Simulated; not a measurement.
## Two states of VF$_{3}$

```
V F
1.0
     0.00000    3.90796    3.90796
     3.90796    0.00000    3.90796
     3.90796    3.90796    0.00000
V F
2 6
Direct
  0.00000 0.00000 0.00000
  0.50000 0.50000 0.50000
  0.75000 0.25000 0.25000
  0.25000 0.75000 0.75000
  0.25000 0.75000 0.25000
  0.75000 0.25000 0.75000
  0.25000 0.25000 0.75000
  0.75000 0.75000 0.25000
```

Single point with PBE, with U_eff = 5.4 eV on V d (all-electron-ortho-atomic projectors). Cutoff 420 eV, PAW datasets, 5×5×5 Γ-centred k mesh, fermi-dirac filling (width 0.1 eV).

State A: V1 up, V2 down (collinear spin). State B: V1 up, V2 up (collinear spin).

Task: Which state is lower, and how do they differ?

Result: State A is lower by 2.6 meV an atom at zero smearing.

```json
{"state": "A", "free energy (meV/atom)": "0.0", "largest moment in a small sphere (μB)": "1.55", "net moment (μB/cell)": "0.00", "gap on mesh (eV)": "3.70", "pressure (GPa)": "2.6", "largest force (eV/Å)": "0.00"}
{"state": "B", "free energy (meV/atom)": "2.6", "largest moment in a small sphere (μB)": "1.56", "net moment (μB/cell)": "4.00", "gap on mesh (eV)": "3.23", "pressure (GPa)": "2.8", "largest force (eV/Å)": "0.01"}
```

Origin: a known structure type with other elements, at an estimated volume, so it need not be a known compound. Caveats: an odd or shifted mesh can miss the band edges, so this level's true gap may be smaller.

Of two timed runs behind this (inputs of 8 atoms), the shorter took 82 s of wall time and the longer 99 s, on one thread (processor not recorded). The program was a development build.
